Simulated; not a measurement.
# Ga: properties of a relaxed candidate, part 2 of 2

Aim: for this structure of Ga, see whether it has a gap, which orbitals make up the states near it and how charge is shared and repeat the electronic structure at other levels of theory.

DFT PBE, scalar-relativistic, plane waves, PAW. The steps go on from the part before.

### Step 4. Level of theory: LDA

File input.yaml:

```yaml
crystal:
  lattice:
    - [2.7115033225, 0.0, 0.0]
    - [0.0, 2.7115033225, 0.0]
    - [0.0, 0.0, 2.7317679774]
  atoms:
    - { symbol: Ga, position: [0.0, 0.0, 0.5] }
basis:
  ecutwfc: 420
kpoints:
  mp_grid: { grid: [20, 20, 22] }
  band_path:
    path:
      - [[0.0, 0.0, 0.0], [0.0, 0.5, 0.0], [0.5, 0.5, 0.0], [0.0, 0.0, 0.0], [0.0, 0.0, 0.5], [0.0, 0.5, 0.5], [0.5, 0.5, 0.5], [0.0, 0.0, 0.5]]
      - [[0.0, 0.5, 0.0], [0.0, 0.5, 0.5]]
      - [[0.5, 0.5, 0.0], [0.5, 0.5, 0.5]]
    npoints: 14
hamiltonian:
  xc: lda
scf:
  occupations: { method: gaussian, width: 0.1 }
  n_extra_bands: 6
output:
  forces: true
  stress: true
  eigenvalues: true
  populations: true
  dos: { projected: true, de: 0.02, nscf_kmesh: { grid: [24, 24, 27] } }
  bader: true
```

On the command line:

```bash
$ dft run input.yaml --threads 1 --pin off --max-ram 2560MiB --backend cpu --events-out ev --progress --plain --runs-dir out
```

Output:

```text
Warning: RAYON_NUM_THREADS=1 ignored (pool sized by the plan → 1); use --threads N
scf.n_extra_bands = 6 over 7 filled bands (N_el = 13.0): the run solves 13 bands
Engine: dft, aarch64-unknown-linux-gnu
Pseudopotentials: kind: paw
Pseudopotential: Ga, paw, valence charge 13, recommended cutoff 420 eV (normal), Ga.paw
Functional definition: SPW92
  exchange = slater_x
  correlation = pw_c
Crystal: 1 atoms, lattice volume = 20.085 Å³
Basis set: ecut = 420 eV, 389 PW (Γ)
Bands: 13, of which v1, the nominal top of the filled ones, is band 7 counted from 1 (6 counted from 0)
Symmetry: 16 space group operations
Space group: P4/mmm (ITA 123), of the structure as read, at distance tolerance 2.7e-5 Å
k-points: 792 of 8800
Non-local potential: Ga, projectors of the file, l = 0: 2, l = 1: 2, l = 2: 3, l = 3: 1
PAW form: soft (Blöchl's): semilocal exchange-correlation on the pseudo side does not see the compensation charge
PAW frozen core: Ga, regenerated for the run's functional, and the local potential with it (the file was generated under x = pbe(κ = 0.804, μ = 0.2195149727645171), c = pbe(β = 0.06672455060314922))
PAW one-centre angular grid: Ga, 590 points (default); XC on 64 Gauss nodes
Initial density: superposition of atomic densities (neutral atoms: chi_scale 0, normalization atom), corrected by the library's trained network
Initial wavefunctions: pseudopotential atomic-orbital guess
Functional: x = slater, c = lda
SCF iter   1: F=—  HF=-3706.860002 eV  |F-HF|=—  |Δ(HF+E_count)|=         —  Δρ=5.21e-3  dr2=2.34e-3  ethr=1.77e-3  ⟨swp⟩=5.0  Hψ=59240  notcnv=0  defer=68
preconditioner: auto → none  [metal: Δε(μ)=0.003 eV  Ē_g=24.602 eV  σ=0.100 eV  W_gap=0.02  n_scr=6 (ndim 8)  ℏωp=29.9 eV  f_vac=0.000  D(μ)=0.46/eV (n_scr^D=0)  sad-step TF]
SCF iter   2: F=—  HF=-3706.859240 eV  |F-HF|=—  |Δ(HF+E_count)|=   7.62e-4  Δρ=3.02e-3  dr2=9.57e-4  ethr=1.80e-5  ⟨swp⟩=1.3  Hψ=17698  notcnv=0  defer=89
SCF iter   3: F=—  HF=-3706.858962 eV  |F-HF|=—  |Δ(HF+E_count)|=   2.78e-4  Δρ=2.91e-4  dr2=7.88e-6  ethr=7.36e-6  ⟨swp⟩=1.5  Hψ=9597  notcnv=0  defer=89
SCF iter   4: F=—  HF=-3706.858952 eV  |F-HF|=—  |Δ(HF+E_count)|=   9.56e-6  Δρ=2.52e-4  dr2=5.70e-6  ethr=6.06e-8  ⟨swp⟩=2.0  Hψ=14169  notcnv=0  defer=89
iter 5 did not close the SCF: its close was put off for the readings that it lacked (scf_convergence_deferred on its scf_iter line)
SCF iter   5: F=-3706.858949 eV  HF=-3706.858949 eV  |F-HF|=1.00e-8  |Δ(HF+E_count)|=   3.36e-6  Δρ=2.18e-5  dr2=4.10e-8  ethr=4.39e-8  ⟨swp⟩=2.0  Hψ=13807  notcnv=0  defer=89
SCF iter   6: F=-3706.858949 eV  HF=-3706.858949 eV  |F-HF|=5.84e-8  |Δ(HF+E_count)|=   3.93e-8  Δρ=1.82e-5  dr2=4.29e-8  ethr=3.15e-10  ⟨swp⟩=4.8  Hψ=42942  notcnv=0
SCF 1 converged in 6 iterations: F = -3706.858949 eV  dr2 = 4.29e-8
NSCF: frozen V_eff on 129 k-points
NSCF: frozen V_eff on 1274 k-points
SCF converged after 6 iterations
Free energy (F): -3706.858949 eV
Harris-Foulkes:  -3706.858949 eV  (|F-HF|=5.84e-8)
Internal energy: -3706.856642 eV  (E = F + TS)
E sigma→0 (E₀):  -3706.857796 eV
Entropy (-TS):   -0.002307 eV (-2.307 meV/atom)
Fermi energy:    8.317099 eV
--- Per-component energies (eV) ---
  E_band       = -53.042931
  E_kinetic    = 115.057464
  E_local      = -1872.797939  (includes V_loc(G=0)·N_el)
  E_nonlocal   = 423.731268
  E_hartree    = 873.695832
  E_xc         = -69.026459
  E_vxc        = -58.687150  (∫ρ·V_xc dr)
  E_paw        = -1909.205755  (= ΣΔE_a)
  E_vpaw       = -407.749814  (= ΣTr[D̂ρ^β])
  E_aug_tail   = -0.000123  (compensation charges beyond the density's cutoff)
  E_ewald      = -1270.039411
  E_core_change = 1.728480  (= ΣΔE_core)
  E_smearing   = -0.002307  (= −TS)
  E_closure    = 0.000000  (closes the sum)
  Σ components = -3706.858949   (vs F -3706.858949, Δ=0.00e0)
--- Forces (eV/Å), atoms counted from 1 ---
  atom   1  Ga     0.00000000     0.00000000     0.00000000
  max |Σ_I F_I| component: 2.43e-29 eV/Å
--- Stress (GPa, compression-positive) ---
       -5.131102      -0.000000      -0.000000
       -0.000000      -5.131102      -0.000000
       -0.000000      -0.000000      -4.954420
  P = ⅓ Tr σ = -5.0722 GPa (-50.722 kbar)
--- Band table (eV; the first three rows and the last of 792) ---
  k-point 0: bands = ["-6.8516", "-6.8398", "-6.3317", "-6.3317", "-6.3281", "-2.2493", "16.9798", "17.2713", "17.2713", "20.1008", "20.2721", "22.6548", "37.7990"]
  k-point 1: bands = ["-6.8508", "-6.8330", "-6.3345", "-6.3345", "-6.3279", "-2.2081", "16.2508", "17.3138", "17.3138", "20.3067", "20.7205", "22.8615", "36.8967"]
  k-point 2: bands = ["-6.8486", "-6.8133", "-6.3425", "-6.3425", "-6.3272", "-2.0842", "14.8644", "17.4406", "17.4406", "20.4107", "21.5618", "23.6978", "35.3811"]
  k-point 791: bands = ["-6.6730", "-6.6644", "-6.6644", "-6.1909", "-6.1832", "10.8507", "10.8507", "10.9549", "11.8377", "16.5481", "16.5999", "16.5999", "18.2551"]
--- Löwdin populations: 1 site ---
  site symbol       q [e]
     0     Ga     12.9850
  spilling = 0.001156 (of n_electrons = 13.000000)
--- Bader charges: 1 site ---
  site symbol  charge [e]  shift [e]
     0     Ga      0.0000     0.0000
  estimated error of the sums over rays = 3.9e-7 e
```

Wall time 47 s (1 thread of Arm Neoverse N1, shared host); peak memory 0.48 GiB.

By site:

| atom | Löwdin electrons | Bader charge (e) | Bader volume (Å³) |
| --- | --- | --- | --- |
| Ga1 | 12.98 | +0.00 | 20.1 |

bands.tsv at the labelled points (eV, zero at the Fermi level; the bands nearest the Fermi level):

```tsv
point	band 6	band 7	band 8	band 9	band 10
Γ	-10.57	8.66	8.95	8.95	11.78
X	-6.22	-4.05	12.04	12.34	15.40
M	-1.70	-0.63	-0.63	4.36	15.48
Γ	-10.57	8.66	8.95	8.95	11.78
Z	-6.34	-4.06	12.24	12.24	15.43
R	-1.83	-0.72	-0.63	4.31	15.69
A	2.53	2.53	2.64	3.52	8.23
Z	-6.34	-4.06	12.24	12.24	15.43
X	-6.22	-4.05	12.04	12.34	15.40
R	-1.83	-0.72	-0.63	4.31	15.69
M	-1.70	-0.63	-0.63	4.36	15.48
A	2.53	2.53	2.64	3.52	8.23
```

Counts of states by energy window (eV from the Fermi level), total and by projection:

```
from  to  total  Ga 4s  Ga 4p
  -8  -7   0.25   0.13   0.11
  -7  -6   0.32   0.19   0.13
  -6  -5   0.32   0.19   0.13
  -5  -4   0.26   0.15   0.11
  -4  -3   0.29   0.12   0.17
  -3  -2   0.34   0.10   0.23
  -2  -1   0.37   0.08   0.29
  -1   0   0.48   0.07   0.41
   0   1   0.46   0.06   0.39
   1   2   0.44   0.07   0.36
   2   3   0.45   0.08   0.36
   3   4   0.40   0.07   0.32
   4   5   0.36   0.06   0.26
   5   6   0.47   0.08   0.26
```

Below -8 eV lie 10 or so more states.

### Step 5. Variant: ecutrho_ratio 9

File input.yaml:

```yaml
crystal:
  lattice:
    - [2.7115033225, 0.0, 0.0]
    - [0.0, 2.7115033225, 0.0]
    - [0.0, 0.0, 2.7317679774]
  atoms:
    - { symbol: Ga, position: [0.0, 0.0, 0.5] }
basis:
  ecutwfc: 420
  ecutrho_ratio: 9
kpoints:
  mp_grid: { grid: [20, 20, 22] }
hamiltonian:
  xc: lda
scf:
  occupations: { method: gaussian, width: 0.1 }
output:
  forces: true
  eigenvalues: true
  stress: true
```

On the command line:

```bash
$ dft run input.yaml --threads 1 --pin off --max-ram 2560MiB --backend cpu --events-out ev --progress --plain --runs-dir out
```

Output (excerpt; [...] marks lines left out):

```text
Warning: RAYON_NUM_THREADS=1 ignored (pool sized by the plan → 1); use --threads N
[...]
Pseudopotentials: kind: paw
Pseudopotential: Ga, paw, valence charge 13, recommended cutoff 420 eV (normal), Ga.paw
Functional definition: SPW92
[...]
Crystal: 1 atoms, lattice volume = 20.085 Å³
Basis set: ecut = 420 eV, 389 PW (Γ)
Bands: 11, of which v1, the nominal top of the filled ones, is band 7 counted from 1 (6 counted from 0)
Symmetry: 16 space group operations
Space group: P4/mmm (ITA 123), of the structure as read, at distance tolerance 2.7e-5 Å
k-points: 792 of 8800
[...]
SCF iter   1: F=—  HF=-3706.860022 eV  |F-HF|=—  |Δ(HF+E_count)|=         —  Δρ=5.28e-3  dr2=2.36e-3  ethr=1.77e-3  ⟨swp⟩=5.1  Hψ=51909  notcnv=0
[...]
SCF iter   6: F=-3706.858945 eV  HF=-3706.858945 eV  |F-HF|=1.16e-8  |Δ(HF+E_count)|=   4.50e-8  Δρ=8.45e-6  dr2=8.63e-9  ethr=4.71e-10  ⟨swp⟩=3.2  Hψ=34482  notcnv=0
the search or the solves at the SCF's close seem to have found levels that the self-consistency loop had missed (the run counts 1). By its estimate they hold under 1e-12 electrons; where the run keeps them, the occupations were computed again with them
[...]
SCF converged after 6 iterations
Free energy (F): -3706.858945 eV
[...]
E sigma→0 (E₀):  -3706.857791 eV
Entropy (-TS):   -0.002307 eV (-2.307 meV/atom)
Fermi energy:    8.317072 eV
[...]
--- Forces (eV/Å), atoms counted from 1 ---
  atom   1  Ga     0.00000000     0.00000000     0.00000000
[...]
--- Stress (GPa, compression-positive) ---
       -5.130938      -0.000000      -0.000000
       -0.000000      -5.130938      -0.000000
       -0.000000      -0.000000      -4.954290
  P = ⅓ Tr σ = -5.0721 GPa (-50.721 kbar)
--- Band table (eV; the first three rows and the last of 792) ---
  k-point 0: bands = ["-6.8519", "-6.8401", "-6.3320", "-6.3320", "-6.3284", "-2.2493", "16.9798", "17.2712", "17.2712", "20.1008", "20.2721"]
[...]
```

Wall time 23 s (1 thread of Arm Neoverse N1, shared host); peak memory 0.45 GiB.

| run | ending | energy change | pressure (GPa) | gap (eV) | force (eV/Å) | cycles | time |
| --- | --- | --- | --- | --- | --- | --- | --- |
| step 4 | converged | 0 | -5.1 | 0.00 | 0.00 | 6 | 47 s |
| variant | converged | 0.0 meV/atom | -5.1 | 0.00 | 0.00 | 6 | 23 s |

The changed keys (ecutrho_ratio) make no visible difference here (energy 0.0 meV/atom).

### Step 6. Comparison of the levels of theory

| level | gap (eV) | pressure (GPa) | CPU time | against the first |
| --- | --- | --- | --- | --- |
| PBE | 0.00 | 0.0 | 46 s | × 1 |
| r2SCAN | 0.00 | -2.6 | 83 s | × 1.8 |
| LDA | 0.00 | -5.1 | 47 s | × 1 |

All at the geometry relaxed with the first.

### Step 7. Summary of results

This closing draws on all 2 parts.

```
                          quantity                 value
                               gap          none (metal)
         states at the Fermi level  0.47 per eV per cell
                     Bader charges            Ga +0.00 e
                      gap (r2SCAN)          none (metal)
states at the Fermi level (r2SCAN)  0.45 per eV per cell
            Bader charges (r2SCAN)            Ga +0.00 e
                         gap (LDA)          none (metal)
   states at the Fermi level (LDA)  0.47 per eV per cell
               Bader charges (LDA)            Ga +0.00 e
```

**Reading.** It comes out metallic. Of the projected weight within 0.25 eV of the Fermi level, the largest part is Ga 4p (86 %). All levels find a metal. At this fixed cell LDA gives -5.1 GPa, so it would relax to a smaller volume.
